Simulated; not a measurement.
All numbers below come from an electronic-structure code, DFT PBE, scalar-relativistic, plane waves, PAW. Cutoff 420 eV, Γ-centred meshes of about 0.25 Å⁻¹ or finer for metals and 0.3 Å⁻¹ for insulators (2π included), Gaussian smearing. Collinear spin where magnetic atoms keep a moment.

These relaxed cells of Sc₂TiN₃ both derive from the rock-salt structure, more or less distorted, and differ in how Sc and Ti are arranged on its sites.

Cell 1. (no moments)

Space group P-3m1 (No. 164). a = 3.114 Å, b = 3.114 Å, c = 7.671 Å, α = 90.00°, β = 90.00°, γ = 120.00°
```json
{"atom": "Sc", "site": "2d", "symmetry": "3m.", "x": "0.3333", "y": "0.6667", "z": "0.6699"}
{"atom": "Ti", "site": "1a", "symmetry": "-3m.", "x": "0.0000", "y": "0.0000", "z": "0.0000"}
{"atom": "N", "site": "2d", "symmetry": "3m.", "x": "0.6667", "y": "0.3333", "z": "0.8447"}
{"atom": "N", "site": "1b", "symmetry": "-3m.", "x": "0.0000", "y": "0.0000", "z": "0.5000"}
```

Cell 2. (no moments)

Space group I4/mmm (No. 139). a = 3.128 Å, b = 3.128 Å, c = 13.200 Å, α = 90.00°, β = 90.00°, γ = 90.00°
```
atom  site  symmetry       x       y       z
  Sc    4e       4mm  0.5000  0.5000  0.1646
  Ti    2a     4/mmm  0.0000  0.0000  0.0000
   N    2b     4/mmm  0.5000  0.5000  0.0000
   N    4e       4mm  0.5000  0.5000  0.3388
```

Problem. Which of the two orders is favoured, and by what margin per atom?

Solution. Cell 1 (P-3m1) is lower; cell 2 (I4/mmm) lies 18 meV/atom higher. Cell 1, 10.7 Å³/atom, no gap on its mesh: Sc is surrounded by 6 N at 2.22–2.24 Å, 3 Ti at 3.11 Å and 9 Sc at 3.11–3.17 Å; around Ti lie 6 N at 2.16 Å, 6 Sc at 3.11 Å and 6 Ti at 3.11 Å; N on a site of symmetry 3m has 3 Ti at 2.16 Å and 3 Sc at 2.24 Å; around N on a site of symmetry -3m lie 6 Sc at 2.22 Å. Cell 2, 10.8 Å³/atom, no gap on its mesh: around Sc lie 6 N at 2.17–2.30 Å and 4 Ti at 3.10 Å; Ti has 6 N at 2.13–2.21 Å and 8 Sc at 3.10 Å; N on a site of symmetry 4/mmm has 2 Sc at 2.17 Å and 4 Ti at 2.21 Å; N on a site of symmetry 4mm is surrounded by 1 Ti at 2.13 Å and 5 Sc at 2.21–2.30 Å.

The k mesh leaves some 4 meV/atom of noise in the energy of each metallic cell. Trial moments fell under 0.15 μB along the way in I4/mmm; another start might hold them. With atoms moved at random, cell 1 came back. Cell 2 had no clear such test and can be a saddle point. Other orderings may lie lower.

Wall times, where recorded: PBE cell relaxation (3 runs, 6 atoms), 16 to 64 s each on one thread; PBE phonon run, 3.7 min on 3 threads. They ran on Intel Xeon 6975P-C (Granite Rapids). Launch command of the longest: `dft run input.yaml --threads 3 --pin off --max-ram 7680MiB --backend cpu --events-out ev --progress --plain --runs-dir out`. Each time covers all that its run computed. The hosts were shared, and the program was a development build.
